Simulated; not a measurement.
The elements of this relaxed trial crystal are hidden behind letters.

```
lattice vectors (Å)
   3.9942    0.0000    0.0000
  -1.9971    3.4591    0.0000
   0.0000    0.0000    3.6126
fractional positions
X 0.3333 0.6667 0.0000
X 0.6667 0.3333 0.0000
Z 0.5000 0.0000 0.5000
Z 0.0000 0.5000 0.5000
Z 0.5000 0.5000 0.5000
```

These are results of DFT PBE, scalar-relativistic, plane waves, PAW, not measurements. Plane waves to 420 eV, a 12×12×10 mesh through Γ for the 5-atom cell and 0.10 eV Gaussian smearing; no spin polarisation.

- Space group: P6/mmm (No. 191)
- Conventional cell: a = 3.994 Å, c = 3.613 Å
- Volume per atom: 9.98 Å³
- Density: 4.54 g/cm³
- Energy over the elements: +0.26 eV/atom
- Gap on the 12×12×10 mesh of the 5-atom cell: 0 eV (a metal)

Energies are uncorrected and count from the elements' standard states at the same level.

Question: X is a d-block element of period 4 and Z is a p-block element of period 2. Which elements are they?

Answer: X = Cr, Z = B, so the formula is Cr2B3. Density times volume gives a mean mass of 4.54 × 9.98/1.6605 = 27.3 u per atom, and this set has 27.3 u. Among the elements that the hints allow, noble gases aside, only these give it. Cr has 6 B at 2.14 Å and 3 Cr at 2.31 Å; B is surrounded by 4 B at 2.00 Å and 4 Cr at 2.14 Å.

Trial moments died out on the coarse mesh, so the last step has no spin; another magnetic start might hold. A later test with randomly moved atoms led to a structure 16 meV/atom lower, so this end is a saddle point or a shallow minimum.

Wall times with 5 atoms in the input, where recorded: PBE single point, 6.6 s; PBE cell relaxation (3 runs), 4.6 to 58 s each. They ran on one thread of Arm Neoverse V2. Launch command: `dft run input.yaml --threads 1 --pin off --max-ram 2560MiB --backend cpu --events-out ev --progress --plain --runs-dir out`. This isn't a like-for-like benchmark. The hosts were shared with other jobs. The program was a development build.
